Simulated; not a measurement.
# Relaxing Ta2W

Level of theory: DFT PBE, scalar-relativistic, plane waves, PAW. Cutoff 420 eV, Γ-centred k mesh, Gaussian smearing, no spin polarisation in the final step.

A relaxed cell is given with its space group left out.

```
CELL_PARAMETERS angstrom
4.81506 0.00000 0.00000
-2.40753 4.16996 0.00000
0.00000 0.00000 2.65341
ATOMIC_POSITIONS crystal
Ta 0.33333 0.66667 0.50000
Ta 0.66667 0.33333 0.50000
W 0.00000 0.00000 0.00000
```

Formation energies are uncorrected and refer to the elements' standard structures at the same level.

**Question.** What space group does it have?

**Answer.** P6/mmm (No. 191). Conventional cell: a = 4.815 Å, c = 2.653 Å. Around Ta lie 5 Ta at 2.65–2.78 Å and 6 W at 3.08 Å; W has 2 W at 2.65 Å and 12 Ta at 3.08 Å.

**Question.** How far does it lie from the elements in energy?

**Answer.** 0.31 eV/atom.

**Question.** Is it a metal?

**Answer.** Yes, bands cross the Fermi level on the 12×12×18 mesh.

The final run used a 12×12×18 mesh on its 3-atom cell and 0.10 eV smearing. The k mesh leaves about 4 meV/atom of noise in metals. Spin–orbit coupling is left out. The cell came from a trial start, so Ta2W may not exist in this structure.

Cost: 3 runs of about 0.64 core-minutes in all, on Intel Xeon 6975P-C (Granite Rapids) (shared hosts).